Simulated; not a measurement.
# Computed properties of Y3InN4 (ordering on wurtzite)

All numbers come from a PAW code. The cell comes from a prototype generator: it can be a known phase or a hypothetical one. No magnetic order is allowed.

Y3InN4, ordered on the wurtzite lattice (Pmm2) with 8 atoms a cell (no longer in that coordination), relaxed with r2SCAN. Space group Pmm2 (No. 25), orthorhombic; conventional cell a = 3.943 Å, b = 4.878 Å, c = 6.887 Å, 16.56 Å³ an atom. In is surrounded by 5 N at 2.24–2.44 Å; Y is surrounded by 5 N at 2.30–2.44 Å; Y is surrounded by 5 N at 2.26–2.44 Å; Y is surrounded by 5 N at 2.25–2.44 Å; N is surrounded by 3 Y at 2.25–2.26 Å and 2 In at 2.44 Å; N is surrounded by 5 Y at 2.31–2.44 Å; N is surrounded by 2 In at 2.28 Å and 3 Y at 2.32–2.44 Å; N is surrounded by 1 In at 2.24 Å and 4 Y at 2.30–2.44 Å.

Relaxed lattice by functional, symmetry kept:
```json
{"functional": "PBE", "k mesh": "4×6×4", "a (Å)": "3.961", "b (Å)": "4.901", "c (Å)": "6.914", "volume (Å³/atom)": "16.78"}
{"functional": "r2SCAN", "k mesh": "6×6×4", "a (Å)": "3.943", "b (Å)": "4.878", "c (Å)": "6.887", "volume (Å³/atom)": "16.56"}
```

On this one geometry the levels give:
```json
{"level": "PBE", "k mesh": "6×6×4", "gap (eV)": "0.81", "kind": "direct", "edges": "Γ", "least direct gap (eV)": "0.81"}
{"level": "PBE+SOC", "k mesh": "6×6×4", "gap (eV)": "0.82", "kind": "direct", "edges": "Γ", "least direct gap (eV)": "0.82"}
{"level": "r2SCAN", "k mesh": "6×6×4", "gap (eV)": "1.14", "kind": "direct", "edges": "Γ", "least direct gap (eV)": "1.14"}
{"level": "HSE06", "k mesh": "4×4×2", "gap (eV)": "1.70", "kind": "indirect", "edges": "S → Γ", "least direct gap (eV)": "1.74"}
{"level": "PBE0", "k mesh": "4×4×2", "gap (eV)": "2.37", "kind": "indirect", "edges": "S → Γ", "least direct gap (eV)": "2.40"}
```
PBE, PBE+SOC: smearing of 0.02 eV; the others have fixed occupations.
Wave cutoffs: 420 eV, 500 eV (r2SCAN).

With HSE06 the valence top lies at S and the conduction bottom at Γ, 1.70 eV higher; the smallest vertical gap, at Γ, is 1.74 eV. Spin-orbit coupling changes the PBE gap by 0.00 eV, to 0.82 eV.

r2SCAN covers 37 % of the step from PBE to HSE06. Spin-orbit coupling moves the least or the direct gap by up to 0.01 eV, so it can be left out where a tenth of an eV counts. Direct and least gap lie within 0.04 eV at some levels, so the kind of gap isn't settled.

r2SCAN (ground state on 4×6×4): The electronic dielectric tensor ε∞ is 7.26, 6.40 and 6.06 along x, y and z. Born charges, averaged over directions: In +3.19, Y +3.29 to +3.35, N -3.37 to -3.21 e. The program notes that the ground state's band table doesn't vouch for all the bands that the response reads.

Only the levels marked +SOC include spin-orbit coupling.

The meshes of the hybrids are coarse, so their gaps aren't converged to the digits shown.

Run times: 8 timed runs behind this (inputs of 8 atoms) took 11 s to 1.9 min of wall time each (median 39 s), on 2 threads of AMD EPYC 7R13 (Zen 3), plus one NVIDIA H100 GPU for 4 of the runs. For example: PBE band structure, 21 s on 2 threads; r2SCAN single point, 29 s on 2 threads; PBE0 single point, 35 s on one NVIDIA H100 GPU, with 2 threads; HSE06 single point, 43 s on one NVIDIA H100 GPU, with 2 threads; r2SCAN relaxation, 1.8 min on 2 threads; PBE relaxation, 1.9 min on 2 threads. Launch command of the longest: `dft run input.yaml --threads 2 --pin off --max-ram 29491MiB --backend cpu --events-out ev --progress --plain --runs-dir out`. This isn't a like-for-like benchmark. The hosts were shared, so the times are rough. The program was a development build.
